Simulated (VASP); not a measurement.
Here is a VASP 6.6.1 calculation.

File INCAR:

```
SYSTEM = Rh
ALGO = Fast
EDIFF = 1E-6
ENCUT = 520
GGA = PE
ISIF = 2
ISMEAR = 1
KPAR = 4
LASPH = .True.
LCHARG = .True.
LREAL = .False.
LVHAR = .True.
LWAVE = .False.
NELM = 80
PREC = Accurate
SIGMA = 0.1
```

The input KPOINTS:

```
k-points
0
Gamma
  20 20 4
  0 0 0
```

Contents of POSCAR:

```
Rh                                      
1.0
    2.7076391100      0.0000000000      0.0000000000
   -1.3538195600      2.3448842800      0.0000000000
    0.0000000000      0.0000000000     24.3185548900
  Rh            
    11
Direct
     0.0000000000000000    0.0000000000000000    0.0003287167685093
     0.3333330000000032    0.6666669999999968    0.0910183622244746
     0.6666669999999968    0.3333330000000032    0.1817113781836558
     0.0000000000000000    0.0000000000000000    0.2727193051502834
     0.3333330000000032    0.6666669999999968    0.3636221997126168
     0.6666669999999968    0.3333330000000032    0.4545455299999972
     0.0000000000000000    0.0000000000000000    0.5454688602873847
     0.3333330000000032    0.6666669999999968    0.6363717548497181
     0.6666669999999968    0.3333330000000032    0.7273796818163456
     1.0000000000000000    1.0000000000000000    0.8180726977755269
     0.3333330000000032    0.6666669999999968    0.9087623432314922
```

Potentials or basis: VASP PAW PBE potentials, release 64 (Rh_pv).

Run with:

```sh
$ cat potpaw_PBE.64/Rh_pv/POTCAR > POTCAR
$ mpirun -np 4 vasp_std > vasp.out
```

What does it give for the largest force?

0.010 eV/Å.

Predict the band gap on the k mesh.

none (metal or under the smearing width).

Forces in eV/Å, atoms in the order of the input:
```
Rh   0.000  0.000  0.004
Rh   0.000  0.000  0.010
Rh   0.000  0.000  0.007
Rh   0.000  0.000 -0.004
Rh   0.000  0.000 -0.002
Rh   0.000  0.000  0.000
Rh   0.000  0.000  0.002
Rh   0.000  0.000  0.004
Rh   0.000  0.000 -0.007
Rh   0.000  0.000 -0.010
Rh   0.000  0.000 -0.004
```

Time and hardware: the PBE single point behind this (11 atoms in its input) needed 19 min (wall time) on 4 MPI ranks of Intel Xeon Platinum 8259CL (Skylake/Cascade Lake). The host was shared with other jobs.
